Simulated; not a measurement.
Level of theory: DFT PBE, scalar-relativistic, plane waves, PAW. Settings: cutoff 420 eV, Γ-centred meshes spaced at most about 0.3 Å⁻¹, and about 0.25 Å⁻¹ or finer for metals (2π included), Gaussian smearing. Spin is collinear in cells that carry moments; the others ran without spin or lost their moments.

Temperature and zero-point effects are left out.

Two relaxed structures of Sc2GeTe2:

A. (parallel moments up to 0.2 μB)

```cif
data_structure
_symmetry_space_group_name_H-M 'I4/mmm'
_symmetry_Int_Tables_number 139
_cell_length_a 5.0208
_cell_length_b 5.0208
_cell_length_c 12.1139
_cell_angle_alpha 90.000
_cell_angle_beta 90.000
_cell_angle_gamma 90.000
_cell_volume 305.37
loop_
_atom_site_label
_atom_site_type_symbol
_atom_site_symmetry_multiplicity
_atom_site_Wyckoff_symbol
_atom_site_fract_x
_atom_site_fract_y
_atom_site_fract_z
_atom_site_occupancy
Sc1 Sc 4 e 0.50000 0.50000 0.13360 1
Te1 Te 4 d 0.00000 0.50000 0.25000 1
Ge1 Ge 2 a 0.00000 0.00000 0.00000 1
```

B. (no moments)

```cif
data_structure
_symmetry_space_group_name_H-M 'P-6m2'
_symmetry_Int_Tables_number 187
_cell_length_a 4.1438
_cell_length_b 4.1438
_cell_length_c 12.9670
_cell_angle_alpha 90.000
_cell_angle_beta 90.000
_cell_angle_gamma 120.000
_cell_volume 192.83
loop_
_atom_site_label
_atom_site_type_symbol
_atom_site_symmetry_multiplicity
_atom_site_Wyckoff_symbol
_atom_site_fract_x
_atom_site_fract_y
_atom_site_fract_z
_atom_site_occupancy
Sc1 Sc 2 g 0.00000 0.00000 0.20835 1
Ge1 Ge 1 a 0.00000 0.00000 0.00000 1
Te1 Te 2 h 0.33333 0.66667 0.67848 1
```

Question: Which would you expect to be lower, and how large is the difference?

Answer: B is lower, by 0.32 eV/atom. A has space group I4/mmm (No. 139), 30.5 Å³/atom and no gap on its mesh; B has space group P-6m2 (No. 187), 38.6 Å³/atom and no gap. Counting Ge or Te atoms around Sc (for each partner element, those within 1.25 times its shortest distance or 1.15 times the sum of covalent radii, where it is the nearest in units of that sum or under 1.3), A and B both have Sc 4. Their magnetic states differ too. Both come from invented guesses.

No dispersion correction is applied, so the spacing and binding between layers, chains or molecules are poorly described (P-6m2), and this can change margins and order among such cells. These runs have no spin–orbit coupling, which can matter for Te. The magnetic state reached may not be the lowest. Cells relaxed within their symmetry can be saddle points. Some structure types and database cells were kept out of the candidates from the start, so a known form may be missing.
